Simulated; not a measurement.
ZrAs:

```
Zr As
1.0
     3.10380    0.00000    0.00000
    -1.55190    2.68797    0.00000
     0.00000    0.00000    5.40108
Zr As
1 1
Direct
  0.00000 0.00000 0.00000
  0.00000 0.00000 0.50000
```

The cell was built by a generator and needn't be a form met in nature.

| Property | Result |
| --- | --- |
| Program | unnamed code |
| Task | relaxation of cell and atoms |
| Functional | HF |
| Potentials or basis | built-in PAW |
| Cutoff | 420 eV (not typed: the program's choice for these potentials) |
| k mesh | 5 × 5 × 3 |
| Occupations | fermi-dirac, width 0.05 eV |
| Spin | no spin polarisation |

At the start: volume 22.53 Å³/atom.

Question: How do energy, volume and symmetry change on relaxing?

Answer: It ends after 6 steps and the volume is 25.47 Å³/atom (+13.0 %); space group P6/mmm (No. 191, to 0.05 Å).

Step by step:
```
step  energy change (eV)  largest force (eV/Å)  volume (Å³)
   1              0.0000                0.0000        45.06
   2             -0.2222                0.0000        49.71
   3             -0.2315                0.0000        50.56
   4             -0.2319                0.0000        50.93
   5             -0.2319                0.0000        50.93
   6             -0.2362                0.0000        50.93
```

Final structure:
```
CELL_PARAMETERS angstrom
3.29917 0.00000 0.00000
-1.64959 2.85717 0.00000
0.00000 0.00000 5.40328
ATOMIC_POSITIONS crystal
Zr 0.00000 0.00000 0.00000
As 0.00000 0.00000 0.50000
```

Caveat: the k mesh is coarse (spacing up to 0.47 Å⁻¹), so the values aren't converged, least of all with exact exchange; the plane-wave basis is chosen anew once the cell has moved, so the energies of steps on either side of that aren't comparable; the PAW data sets come from PBE, with cores solved anew for the run's functional, which leaves a small shift of forces and pressure.

The HF cell relaxation behind this (2 atoms in its input) took 4.1 min of wall time on one NVIDIA H100 GPU, with 2 threads of AMD EPYC 7R13 (Zen 3). The host was shared, so the time is rough. The program was a development build.
